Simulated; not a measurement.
BAs built on the h-MgO prototype (no longer in that coordination), relaxed with r2SCAN, was run in a plane-wave code under altered settings. All numbers are computed, without spin polarisation but where a row says otherwise.

```
B As
1.0
     3.36586    0.00000    0.00000
    -1.68293    2.91492    0.00000
     0.00000    0.00000    8.74459
B As
2 2
Direct
  0.33333 0.66667 0.25000
  0.66667 0.33333 0.75000
  0.66667 0.33333 0.25000
  0.33333 0.66667 0.75000
```

The base run's other keys:
```yaml
kpoints:
  mp_grid: { grid: [6, 6, 2] }
hamiltonian:
  xc: pbesol
scf:
  occupations: { method: fixed }
  n_extra_bands: 5
```

It takes 7 iterations with 1685 plane waves at 420 eV and 14 k points, and leaves a mean stress of -0.28 GPa. The gap over this mesh is 0.722 eV. It ran on 4 threads of Arm Neoverse N1 (shared host).

Outcomes, with energy and stress as changes against the base:
```csv
setting,outcome,ΔF (meV/atom),Δ mean stress (GPa),gap on the mesh (eV),iterations,wall time
scf.occupations: fermi_dirac 0.001,converged,0.0,0.00,0.722,7,1.2 s
scf.occupations: gaussian 0.001,converged,0.0,0.00,0.722,7,1.2 s
basis.ecutwfc: 900,converged,-1.2,-0.01,0.722,7,3 s
scf.mixing.preconditioner: kerker,converged,0.0,0.00,0.722,8,1.2 s
scf.mixing.preconditioner: none,converged,0.0,0.00,0.722,6,1.1 s
basis.ecutwfc: 300,"converged, warned",+53,+0.04,0.729,7,0.97 s
scf.occupations: fermi_dirac 0.05,converged,0.0,0.00,0.722,7,1.2 s
scf.occupations: fermi_dirac 0.5,converged,-48,+0.27,0.771,6,1.2 s
scf.occupations: cold 0.05,converged,0.0,0.00,0.722,7,1.2 s
scf.n_extra_bands: 1,converged,0.0,0.00,0.722,7,1.1 s
"kpoints.mp_grid.grid: [3, 3, 3]",converged,+161,+0.37,0.811,7,0.87 s
hamiltonian.dispersion: d4,converged,-138,-1.12,0.722,7,1.3 s
basis.xc_grid: 1,converged,0.0,0.00,0.722,7,1.2 s
basis.ecutwfc: 160,"converged, warned",+8782,-2.94,1.123,7,0.65 s
```
A dash marks a value that wasn't obtained or can't be compared. Stress is positive in compression. The base took 1.2 s.

- basis.ecutwfc: 300. 997 plane waves in place of 1685. The free energy moves by +53 meV an atom, the mean stress by +0.04 GPa and the gap on the mesh by +0.007 eV (to 0.729). The basis is too small: these are errors of the cutoff. Warned: cutoff below recommended.
- scf.occupations: fermi_dirac 0.5. The free energy moves by -48 meV an atom, the mean stress by +0.27 GPa and the gap on the mesh by +0.049 eV (to 0.771). The term −TS is -143 meV an atom. A width of 0.5 eV moves electrons across a gap of 0.72 eV: this is no longer the ground state.
- kpoints.mp_grid.grid: [3, 3, 3]. The free energy moves by +161 meV an atom, the mean stress by +0.37 GPa (single components by up to 1.6) and the gap on the mesh by +0.089 eV (to 0.811). The gap changes mostly because other points are sampled; a mesh that misses a band edge overestimates it. The mesh is too coarse.
- hamiltonian.dispersion: d4. The free energy moves by -138 meV an atom, the mean stress by -1.12 GPa and the gap on the mesh by 0.000 eV (to 0.722). A pairwise correction adds to energy, forces and stress and leaves the bands alone.
- basis.ecutwfc: 160. 403 plane waves in place of 1685. The free energy moves by +8782 meV an atom, the mean stress by -2.94 GPa and the gap on the mesh by +0.401 eV (to 1.123). The basis is too small: these are errors of the cutoff. Warned: cutoff below recommended.

Within 1 meV an atom, 0.1 GPa and 0.005 eV of the base stay: scf.occupations: fermi_dirac 0.001; scf.occupations: gaussian 0.001; scf.mixing.preconditioner: kerker; scf.mixing.preconditioner: none; scf.occupations: fermi_dirac 0.05; scf.occupations: cold 0.05; scf.n_extra_bands: 1; basis.xc_grid: 1.

Spin-orbit coupling is left out.
